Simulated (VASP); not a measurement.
A run of VASP 6.6.1:

Contents of INCAR:

```
ALGO     = Normal         # electronic algorithm
DIPOL    = 0.5 0.5 0.500
EDIFF    = 1E-6           # SCF threshold, eV
ENCUT    = 520            # plane-wave cutoff, eV
GGA      = PS             # functional
IDIPOL   = 3            
ISIF     = 2              # what is computed and relaxed
ISMEAR   = 0              # smearing method
KPAR     = 4            
LASPH    = T              # aspherical terms in the spheres
LCHARG   = T              # write CHGCAR
LDIPOL   = T            
LREAL    = F              # projectors in reciprocal space
LVACPOTAV= T            
LVHAR    = T            
LWAVE    = F              # write WAVECAR
NELM     = 80             # most SCF steps
PREC     = Accurate       # precision mode
SIGMA    = 0.05           # smearing width, eV
```

Contents of KPOINTS:

```
k-points
0
Gamma
  9 9 1
```

POSCAR

```
Sr3Ti2O7                                
1.0
    3.8947800000      0.0000000000      0.0000000000
    0.0000000000      3.8947800000      0.0000000000
    0.0000000000      0.0000000000     28.9498739800
  Sr              O               Ti            
     3     7     2
Direct
     0.0000000000000000    0.0000000000000000    0.3720900125494925
     0.0000000000000000    0.0000000000000000    0.5000000000000000
     0.0000000000000000    0.0000000000000000    0.6279099874505072
     0.5000000000000000    0.5000000000000000    0.3647809508724197
     1.0000000000000000    0.5000000000000000    0.4322217296043091
     0.5000000000000000    0.0000000000000000    0.4322217296043091
     0.5000000000000000    0.5000000000000000    0.5000000000000000
     0.0000000000000000    0.5000000000000000    0.5677782703956911
     0.5000000000000000    0.0000000000000000    0.5677782703956911
     0.5000000000000000    0.5000000000000000    0.6352190491275802
     0.5000000000000000    0.5000000000000000    0.4309102718224581
     0.5000000000000000    0.5000000000000000    0.5690897281775418
```

Potentials or basis: VASP PAW PBE potentials, release 64 (Sr_sv, O, Ti_sv).

Command:

```bash
$ cat potpaw_PBE.64/Sr_sv/POTCAR potpaw_PBE.64/O/POTCAR potpaw_PBE.64/Ti_sv/POTCAR > POTCAR
$ mpirun -np 4 vasp_std > vasp.out
```

Hardware: 4 MPI ranks on Intel(R) Xeon(R) Platinum 8488C (Sapphire Rapids), with other jobs on the host.

Estimate the wall time of this run.

Run time: 3.3 min on 4 MPI ranks on Intel(R) Xeon(R) Platinum 8488C (Sapphire Rapids), with other jobs on the host, peak memory 0.65 GiB a rank. Counts: scf iterations 30, k points 15.
